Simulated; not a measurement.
# ZrZn₂: reading a single point

```
Zr Zn
1.0
     0.00000    3.53963    3.53963
     3.53963    0.00000    3.53963
     3.53963    3.53963    0.00000
Zr Zn
2 4
Direct
  0.00000 0.00000 0.00000
  0.25000 0.25000 0.25000
  0.62500 0.62500 0.62500
  0.12500 0.62500 0.62500
  0.62500 0.62500 0.12500
  0.62500 0.12500 0.62500
```

Method: PBE, no spin polarisation; PAW, plane waves to 420 eV, 8×8×8 Γ-centred mesh, fermi-dirac occupations (width 0.1 eV), atoms fixed.

What happens at the Fermi level?

It is a metal, with about 7.1 states/eV a cell as the mean within 0.25 eV of the Fermi level, mostly Zr d (75 %).

Is it stable against the elements?

-0.18 eV an atom against the elements' usual phases (free molecules for gases, crystals otherwise, with no correction for O₂ or N₂), so it is bound against them; other compounds may still compete. Relaxing would lower it.

What do density and ELF say about some of the short contacts?

Zn–Zn at 2.50 Å: least valence density 0.30 e/Å³ and ELF 0.28 there. Zr–Zn at 2.93 Å: least valence density 0.21 e/Å³ and ELF 0.24 there. Zr–Zr at 3.07 Å: least valence density 0.20 e/Å³ and ELF 0.20 there. These are pseudo-fields; inside the PAW spheres they differ from the all-electron ones.

What does the stress say?

The pressure is 18.4 GPa (compression positive), so with the atoms held at these fractions the cell would first expand.

Which element gives electrons and which takes them?

Bader charges in e: Zr +1.03, Zn -0.52. In the mean Zr gives up most and Zn takes most.

Are the atoms at rest?

The forces vanish by the symmetry of the sites.

Origin: a known structure type with other elements, at an estimated volume, so it need not be a known compound. Caveats: many states at the Fermi level without spin polarisation, so a magnetic state may lie lower; atoms or cell far from equilibrium.

Timing: the run behind this (6 atoms in its input) took 40 s on one thread (processor not recorded). The program was a development build.
